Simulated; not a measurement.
**4 guesses for Ti₂TeAs₄ and where they end**

Method: DFT PBE, scalar-relativistic, plane waves, PAW. All cells share a 420 eV cutoff and Γ-centred k meshes spaced about 0.3 Å⁻¹ or finer (0.25 for metals, 2π included). No spin polarisation in the final relaxations.

Each guess was relaxed in cell and atoms at zero pressure, within the symmetry of its start. Temperature and zero-point effects are left out. Coordination counts As atoms around Te and Ti (those within 1.25 times the shortest such distance or 1.15 times the sum of covalent radii; a plus sign parts nearer from farther groups).

```
guess                            made from  start group  V start (Å³/atom)       end group  V end (Å³/atom)  coordination at the end  gap on mesh (eV)  E over the lowest end (meV/atom)
    1  a cell proposed by chemical analogy         C2/m               21.6            C2/m             23.1             Ti 6, Te 2+4                 0                                 6
    2  a cell proposed by chemical analogy        Fd-3m               21.6  Fd-3m (spinel)             24.3               Ti 6, Te 4                 0                                67
    3                          random cell         R-3m               26.6               ?                ?                        ?                 ?                                 ?
    4                        Ho2NiSb4 type        P-4m2               21.7           P-4m2             20.0               Ti 8, Te 4                 0                                 0
```

Guess 3 as it starts:

```
Ti Te As
1.0
     2.75792    1.59229    7.06458
    -2.75792    1.59229    7.06458
     0.00000   -3.18457    7.06458
Ti Te As
2 1 4
Direct
  0.36375 0.36375 0.36375
  0.63625 0.63625 0.63625
  0.50000 0.50000 0.50000
  0.75240 0.75240 0.75240
  0.24760 0.24760 0.24760
  0.91563 0.91563 0.91563
  0.08437 0.08437 0.08437
```

**Question.** Predict the end of this guess and its energy over the lowest end.

**Answer.** It ends in space group R-3m (No. 166), with a = 4.798 Å, c = 24.422 Å, 23.2 Å³/atom and no gap. It lies 121 meV/atom over the lowest end, above guess 2 and so the highest of the set. The shortest distance is 2.50 Å (As–As) in this end and 2.59 Å (As–As) in the lowest (guess 4). This end holds As–As pairs (shortest 2.50 Å); the lowest (guess 4) holds As–As nets (shortest 2.59 Å).

```xyz
7
Lattice="2.3991 1.3851 8.1406 -2.3991 1.3851 8.1406 0.0000 -2.7702 8.1406" Properties=species:S:1:pos:R:3 pbc="T T T"
Ti    0.0000    0.0000    9.5576
Ti    0.0000    0.0000   14.8643
Te    0.0000    0.0000   12.2109
As    0.0000    0.0000   17.5065
As    0.0000    0.0000    6.9154
As    0.0000    0.0000   23.1722
As    0.0000    0.0000    1.2497
```

Energies over the elements count from the elements' standard structures at the same level, with no fitted energy shifts.

**Question.** Is the lowest end bound against the elements?

**Answer.** Yes: its formation energy is −0.32 eV/atom. A negative formation energy is needed for stability but isn't enough: competing phases decide.

The k mesh leaves some 4 meV/atom of noise in the energy of each metallic cell. Spin–orbit coupling, which can matter for Te, is left out. The zero gap of Fd-3m may come from the functional, which often closes small gaps, or the cell may be a true semimetal. The reference forms of As and Te are held partly by dispersion forces, which this level lacks. With atoms moved at random, P-4m2 (by 48 meV/atom) fell into a lower structure. Without a clear test, and held by symmetry: C2/m, Fd-3m and R-3m. A lower structure may well exist outside this small set. Some candidate types were left out of the draw beforehand, so a known form may be missing.

Cost: 8 of the runs behind this (PBE cell relaxation; inputs of 7 to 14 atoms) took 96 s to 8.3 min of wall time each (median 5.1 min), on 1 to 4 threads of Intel Xeon at 2.5 GHz (Skylake/Cascade Lake). Launch command of the longest: `dft run input.yaml --threads 1 --pin off --max-ram 2560MiB --backend cpu --events-out ev --progress --plain --runs-dir out`. The hosts were shared with other jobs. The program was a development build.
